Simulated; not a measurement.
## Notes on CsHgCl$_{3}$

```
Cs Hg Cl
1.0
     5.37993    0.06781    0.01306
     0.06781    5.42002    0.00582
     0.01306    0.00582    5.31461
Cs Hg Cl
1 1 3
Cartesian
  0.1615 5.2453 5.0296
  2.7783 2.8468 2.7829
  0.0918 2.6715 2.6874
  2.8087 5.3688 2.5431
  2.8025 2.9013 5.2390
```

The numbers come from plane-wave PAW DFT: PBE, no spin polarisation, 420 eV, 4×4×4 (shifted by 0.5, 0, 0.5 steps) k points, gaussian occupations (width 0.1584 eV). Nothing was relaxed.

- Stress: The pressure is 1.6 GPa (compression positive), so with the atoms held at these fractions the cell would first expand; the forces are large, so a full relaxation may end otherwise. The principal stresses 0.7, 1.6, 2.5 GPa differ, so its shape would change too.
- Forces: The largest is on Cl5: 0.92 eV/Å, components (0.03, -0.23, 0.89). It makes 164° with the line to a nearest neighbour, Hg2 at 2.46 Å, pointing away from it.
- Electronic structure: The gap on the k mesh is 0.70 eV; the mesh may miss the band edges, so the true gap of this level can be smaller.
- Band edges: Within 0.7 eV of the edges, the states project mainly on Cl p (85 %) and Hg d (13 %) below the gap and on Hg s (58 %) and Cl p (29 %) above it.
- Formation energy: -1.17 eV an atom against the elements' usual phases (free molecules for gases, crystals otherwise, with no correction for O₂ or N₂), so it is bound against them; other compounds may still compete. Relaxing would lower it.
- Contacts: Hg–Cl at 2.46 Å: least valence density 0.51 e/Å³ and ELF 0.24 there. Cs–Cl at 3.48 Å: least valence density 0.08 e/Å³ and ELF 0.05 there, a closed-shell (ionic or weak) contact. These are pseudo-fields; inside the PAW spheres they differ from the all-electron ones.

Origin: a strained cell with displaced atoms, so it need not be a known compound. Caveats: an odd or shifted mesh can miss the band edges, so this level's true gap may be smaller; no spin-orbit coupling, which can shift this gap by tenths of an eV; wide smearing.

The run behind this (5 atoms in its input) took 18 s of wall time on 2 threads (processor not recorded). The program was a development build.
